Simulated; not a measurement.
# GaAs (Amm2): reference runs

Aim: a first look at GaAs with PBE, on the cell as given.

All numbers are computed with an electronic-structure code; they aren't measurements. Logs are shortened: lines on timing, memory, paths and dates and some standing lists are left out, and cuts for length are marked.

### 1 The cell of the first run

The structure is orthorhombic, space group Amm2 (No. 38). The conventional cell has a = 5.456 Å, b = 4.909 Å, c = 4.154 Å, α = 90.00°, β = 90.00°, γ = 90.00°. Ga (site symmetry mm2) is surrounded by 1 As at 1.84 Å. As (site symmetry mm2) is surrounded by 1 Ga at 1.84 Å.

The cell was built by a generator and needn't be a form met in nature.

### 2 Single point, PBE

The input, input.yaml:

```yaml
crystal:
  lattice:
    - [5.45632772, 0.0, 0.0]
    - [0.0, 2.45425787, 2.07716247]
    - [0.0, -2.45425787, 2.07716247]
  atoms:
    - { symbol: Ga, position: [0.0, 0.13800646, 0.13800646] }
    - { symbol: As, position: [0.0, 0.69429999, 0.69429999] }
hamiltonian:
  xc: pbe
  pseudopotentials: { kind: paw }
kpoints:
  mp_grid: { grid: [5, 8, 8] }
scf:
  occupations: { method: fermi_dirac, width: 0.05 }
output:
  forces: true
  stress: true
  eigenvalues: true
  write_density: true
  write_potential: true
  elf: true
  volumetric_format: npy
```

Potentials or basis: built-in PAW.

On the command line:

```console
$ dft run input.yaml --threads 2 --pin off --max-ram 5632MiB --backend cpu --events-out ev --progress --plain --runs-dir out
```

Standard output:

```text
Warning: RAYON_NUM_THREADS=2 ignored (pool sized by the plan → 2); use --threads N
Engine: dft, aarch64-unknown-linux-gnu
Pseudopotentials: kind: paw
Pseudopotential: Ga, paw, valence charge 13, recommended cutoff 420 eV (normal), Ga.paw
Pseudopotential: As, paw, valence charge 15, recommended cutoff 420 eV (normal), As.paw
Functional definition: PBE
  parameter kappa = 0.804
  parameter beta = 0.06672455060314922
  exchange = pbe_x(kappa = kappa, mu = beta*pi^2/3)
  correlation = pbe_c(beta = beta)
Crystal: 2 atoms, lattice volume = 55.632 Å³
Basis set: ecut = 420 eV, 1109 PW (Γ), exchange–correlation on 80×48×48 points (8 copies of the dense FFT grid, shifted against one another)
Bands: 18, of which v1, the nominal top of the filled ones, is band 14 counted from 1 (13 counted from 0)
Symmetry: 4 space group operations
Space group: Amm2 (ITA 38), of the structure as read, at distance tolerance 3.8e-5 Å
k-points: 63 of 320 (time reversal used)
Non-local potential: Ga, projectors of the file, l = 0: 2, l = 1: 2, l = 2: 3, l = 3: 1
Non-local potential: As, projectors of the file, l = 0: 2, l = 1: 2, l = 2: 3, l = 3: 1
PAW form: soft (Blöchl's): semilocal exchange-correlation on the pseudo side does not see the compensation charge
PAW one-centre angular grid: Ga, 590 points (default); XC on 64 Gauss nodes
PAW one-centre angular grid: As, 590 points (default); XC on 64 Gauss nodes
Initial density: superposition of atomic densities (neutral atoms: chi_scale 0, normalization atom), corrected by the library's trained network
Initial wavefunctions: pseudopotential atomic-orbital guess
Functional: x = pbe(κ = 0.804, μ = 0.2195149727645171), c = pbe(β = 0.06672455060314922)
SCF iter   1: F=—  HF=-8635.009555 eV  |F-HF|=—  |Δ(HF+E_count)|=         —  Δρ=4.33e-3  dr2=9.55e-3  ethr=1.77e-3  ⟨swp⟩=5.9  Hψ=5812  notcnv=0
preconditioner: auto → LDOS  [insulator: Δε(μ)=0.246 eV  Ē_g=16.222 eV  σ=0.050 eV  W_gap=0.83  n_scr=16 (ndim 8)  ℏωp=21.1 eV  f_vac=0.358  D(μ)=0.52/eV (n_scr^D=2)  ε∞_Penn≈2.7  β→1.0]
SCF iter   2: F=—  HF=-8635.009803 eV  |F-HF|=—  |Δ(HF+E_count)|=   2.47e-4  Δρ=1.35e-3  dr2=9.22e-4  ethr=3.41e-5  ⟨swp⟩=2.0  Hψ=2520  notcnv=0
SCF iter   3: F=—  HF=-8635.009529 eV  |F-HF|=—  |Δ(HF+E_count)|=   2.73e-4  Δρ=3.21e-4  dr2=6.71e-5  ethr=3.29e-6  ⟨swp⟩=2.0  Hψ=1716  notcnv=0
SCF iter   4: F=—  HF=-8635.009510 eV  |F-HF|=—  |Δ(HF+E_count)|=   1.91e-5  Δρ=1.73e-4  dr2=1.05e-5  ethr=2.40e-7  ⟨swp⟩=2.0  Hψ=1817  notcnv=0
SCF iter   5: F=—  HF=-8635.009504 eV  |F-HF|=—  |Δ(HF+E_count)|=   5.96e-6  Δρ=4.07e-5  dr2=1.34e-6  ethr=3.73e-8  ⟨swp⟩=2.0  Hψ=1697  notcnv=0
SCF iter   6: F=-8635.009504 eV  HF=-8635.009504 eV  |F-HF|=2.35e-9  |Δ(HF+E_count)|=   3.78e-7  Δρ=8.77e-6  dr2=3.18e-8  ethr=3.57e-10  ⟨swp⟩=8.7  Hψ=9226  notcnv=0
SCF 1 converged in 6 iterations: F = -8635.009504 eV  dr2 = 3.18e-8
SCF converged after 6 iterations
Free energy (F): -8635.009504 eV
Harris-Foulkes:  -8635.009504 eV  (|F-HF|=2.35e-9)
Internal energy: -8635.004106 eV  (E = F + TS)
E sigma→0 (E₀):  -8635.006805 eV
Entropy (-TS):   -0.005397 eV (-2.699 meV/atom)
Fermi energy:    5.737395 eV
--- Per-component energies (eV) ---
  E_band       = -398.216073
  E_kinetic    = 229.596527
  E_local      = -5882.917440  (includes V_loc(G=0)·N_el)
  E_nonlocal   = -248.443115
  E_hartree    = 2907.770693
  E_xc         = -154.312037
  E_vxc        = -144.739263  (∫ρ·V_xc dr)
  E_paw        = -3817.480581  (= ΣΔE_a)
  E_vpaw       = -167.257740  (= ΣTr[D̂ρ^β])
  E_aug_tail   = -0.000115  (compensation charges beyond the density's cutoff)
  E_ewald      = -1669.218039
  E_smearing   = -0.005397  (= −TS)
  E_closure    = -0.000000  (closes the sum)
  Σ components = -8635.009504   (vs F -8635.009504, Δ=0.00e0)
--- Forces (eV/Å), atoms counted from 1 ---
  atom   1  Ga     0.00000000     0.00000000    12.36664444
  atom   2  As     0.00000000     0.00000000   -12.36655400
  max |Σ_I F_I| component: 9.04e-5 eV/Å
--- Stress (GPa, compression-positive) ---
        0.003373       0.000000       0.000000
        0.000000      21.942273       0.000000
        0.000000       0.000000      92.352662
  P = ⅓ Tr σ = 38.0994 GPa (380.994 kbar)
--- Band table (eV; the first three rows and the last of 63) ---
  k-point 0: bands = ["-29.9554", "-29.8469", "-29.7348", "-29.6308", "-29.6188", "-10.9415", "-10.1250", "-9.9672", "-9.8756", "-9.7144", "-7.9787", "1.7056", "3.4616", "6.1092", "7.6667", "8.7264", "11.1058", "13.9647"]
  k-point 1: bands = ["-29.9536", "-29.8443", "-29.7349", "-29.6297", "-29.6193", "-10.8749", "-10.1158", "-9.9755", "-9.8766", "-9.7192", "-7.8625", "1.9499", "2.3733", "5.5538", "8.2174", "9.4569", "12.2446", "12.7181"]
  k-point 2: bands = ["-29.9492", "-29.8380", "-29.7351", "-29.6270", "-29.6203", "-10.7369", "-10.1030", "-9.9965", "-9.8552", "-9.7296", "-7.4730", "0.0554", "2.6621", "5.8330", "8.9643", "10.1963", "10.3808", "12.3747"]
  k-point 62: bands = ["-29.9645", "-29.8139", "-29.7390", "-29.6250", "-29.6184", "-10.9070", "-10.0078", "-9.8812", "-9.7738", "-9.7624", "-3.6936", "-0.8414", "0.0149", "2.6115", "5.3581", "9.8303", "10.5677", "12.4952"]
```

v_z.tsv:

```text
# z_ang	v_es[eV]	v_tot[eV]
# format = dft-planar-average/11
# xc	pbe
# density_cutoff_ev	1680
# datasets	Ga=:simpson_from_first_knot:soft	As=:simpson_from_first_knot:soft
# lattice	5.456327720	0.000000000	0.000000000
# lattice	0.000000000	2.454257870	2.077162470
# lattice	0.000000000	-2.454257870	2.077162470
# sites	2
# site	31	0.000000000	0.000000000	0.573323679
# site	33	0.000000000	0.000000000	2.884347764
0.000000	4.084792e0	-3.724826e0
0.133970	4.032040e0	-3.731288e0
0.267939	3.932808e0	-3.754644e0
0.401909	3.900353e0	-3.683338e0
0.535879	3.971883e0	-3.491017e0
0.669849	4.165932e0	-3.157852e0
[... 16 lines left out ...]
2.947334	4.115400e0	-3.781965e0
3.081304	4.047064e0	-3.797335e0
```

It took 4 s on 2 threads of Arm Neoverse V2, shared host; peak memory 0.38 GiB.

Results:

```
Free energy            : -8635.0095 eV
Pressure               : 38.1 GPa
Largest force          : 12.367 eV/Å
Band gap on the k mesh : none (metal or under the smearing width)
```

Forces in eV/Å, atoms in the order of the input:
```
Ga    0.000   0.000  12.367
As    0.000   0.000 -12.367
```

Levels at points of the mesh, in eV from the Fermi level:
```tsv
k point	band 10	band 11	band 12	band 13	band 14	band 15	band 16	band 17	band 18
(0.00, 0.00, 0.00)	-15.45	-13.72	-4.03	-2.28	0.37	1.93	2.99	5.37	8.23
(0.00, 0.00, -0.50)	-15.48	-12.02	-8.80	-1.14	1.18	1.35	3.41	5.74	6.06
(0.00, -0.50, -0.50)	-15.50	-9.44	-6.59	-5.73	-3.16	-0.19	4.48	5.61	7.44
```

Caveat: the pressure on the cell as given is tens of GPa; this functional lacks dispersion, which binds the layers, so the pressure and a relaxed spacing across them are unreliable; forces of over 1 eV/Å show positions far from the minimum, so gaps and moduli don't describe the material at rest.
